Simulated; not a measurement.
A trial cell of HfZr3Te8, before relaxation:

```yaml
crystal:
  lattice:
    - [3.86148, 0.00000, 0.00000]
    - [-1.93074, 3.34414, 0.00000]
    - [0.00000, 0.00000, 26.86507]
  atoms:
    - { symbol: Zr, position: [0.00000, 0.00000, 0.75000] }
    - { symbol: Zr, position: [0.00000, 0.00000, 0.25000] }
    - { symbol: Zr, position: [0.00000, 0.00000, 0.50000] }
    - { symbol: Hf, position: [0.00000, 0.00000, 0.00000] }
    - { symbol: Te, position: [0.66667, 0.33333, 0.93670] }
    - { symbol: Te, position: [0.66667, 0.33333, 0.18670] }
    - { symbol: Te, position: [0.66667, 0.33333, 0.43670] }
    - { symbol: Te, position: [0.66667, 0.33333, 0.68670] }
    - { symbol: Te, position: [0.33333, 0.66667, 0.81330] }
    - { symbol: Te, position: [0.33333, 0.66667, 0.06330] }
    - { symbol: Te, position: [0.33333, 0.66667, 0.31330] }
    - { symbol: Te, position: [0.33333, 0.66667, 0.56330] }
```

Theory: DFT PBE, scalar-relativistic, plane waves, PAW. Cutoff 420 eV, Gaussian smearing, Γ-centred meshes. Cell and atoms relax first on a coarse mesh and then on a finer one. In between, the cell is made exact in the group found at 0.06 Å. In metals the finer mesh still leaves noise of several meV/atom or more. The steps can't lower the symmetry of their start. No spin polarisation in the relaxation; trial moments died out in a coarse test.

A guess keeps its type if space group and coordination stay and the shape of the cell changes little (axis ratios within about 15 %, angles within 6°); the volume may change.

Q: Does it keep its structure type, or change into something else?

A: It keeps its type. The symmetry stays P-3m1 (No. 164). The volume per atom grows by 12.0 %, from 28.9 to 32.4 Å³. The shortest distance goes from 2.80 Å (Hf–Te and Zr–Te) to 2.90 Å (Hf–Te). The ratio c/a of the conventional cell changes by a factor of 1.03. Counting neighbours within 15 % of an atom's shortest distance, the start has Hf 6, Te 3, Zr 6 and the end Hf 6, Te 3, Zr 6.

The last run used a 12×12×2 mesh (in the run's order of axes) for its 12-atom cell and Gaussian smearing of 0.10 eV. Weakly bound directions are ill-defined at this level, which has no dispersion term. Spin–orbit coupling, which can matter for Hf and Te, is left out. A structure relaxed within its symmetry needn't be a true minimum.

Wall times with 12 atoms in the input, where recorded: PBE single point (2 runs), 16 to 80 s each; PBE cell relaxation (2 runs), 2.6 to 7 min each. They ran on one thread of Arm Neoverse V2. Launch command: `dft run input.yaml --threads 1 --pin off --max-ram 2560MiB --backend cpu --events-out ev --progress --plain --runs-dir out`. Each time covers all that its run computed. The hosts were shared with other jobs. The program was a development build.
